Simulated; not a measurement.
**LuTe: Br on a Te site**

Level of theory: PBEsol, no spin polarisation, scalar-relativistic; plane waves to 420 eV (PAW set soft_2), k-mesh 3×3×3.

The relaxed host crystal (no gap at this level of theory):

```cif
data_structure
_symmetry_space_group_name_H-M 'P 1'
_symmetry_Int_Tables_number 1
_cell_length_a 4.2078
_cell_length_b 4.2078
_cell_length_c 4.2078
_cell_angle_alpha 60.000
_cell_angle_beta 60.000
_cell_angle_gamma 60.000
_cell_volume 52.68
loop_
_atom_site_label
_atom_site_type_symbol
_atom_site_fract_x
_atom_site_fract_y
_atom_site_fract_z
_atom_site_occupancy
Lu1 Lu 0.50000 0.50000 0.50000 1
Te1 Te 0.00000 0.00000 0.00000 1
```

Supercell of 32 atoms, rows of the matrix [[1,1,-3],[-3,1,1],[1,1,1]] times the cell vectors; Br on a Te site at (0.000, 0.000, 0.000) in fractions of the cell above. Atoms are relaxed at the host's cell, from a start shaken by 0.05 Å near the defect.

Distances from the Br atom (Å), by shell of the perfect crystal:

| shell | perfect crystal | relaxed, charge 0 |
| --- | --- | --- |
| 6 Lu | 2.98 | 3.05 (2.96 to 3.14) |

| charge | gap of the cell on the mesh (eV) |
| --- | --- |
| 0 | 0.00 |

No formation energy is given, since most atoms moved, so the host may distort by itself.

Caveats: most atoms moved far, the host may distort by itself; small supercell, so energies and levels can be off by tenths of an eV; one random start near the defect, so other minima are possible.

Wall time of the runs, where recorded: PBEsol cell relaxation (2 atoms), 1.5 s; PBEsol single point (32 atoms), 9.8 s; PBEsol relaxation (32 atoms), 18 min. They ran on 8 threads of AMD EPYC 9R45 (Zen 5). Launch command: `dft run input.yaml --threads 8 --pin off --max-ram 14336MiB --backend cpu --events-out ev --progress --plain --runs-dir out`. Each time covers all that its run computed. The machines were shared, so the times are rough. The program was a development build.
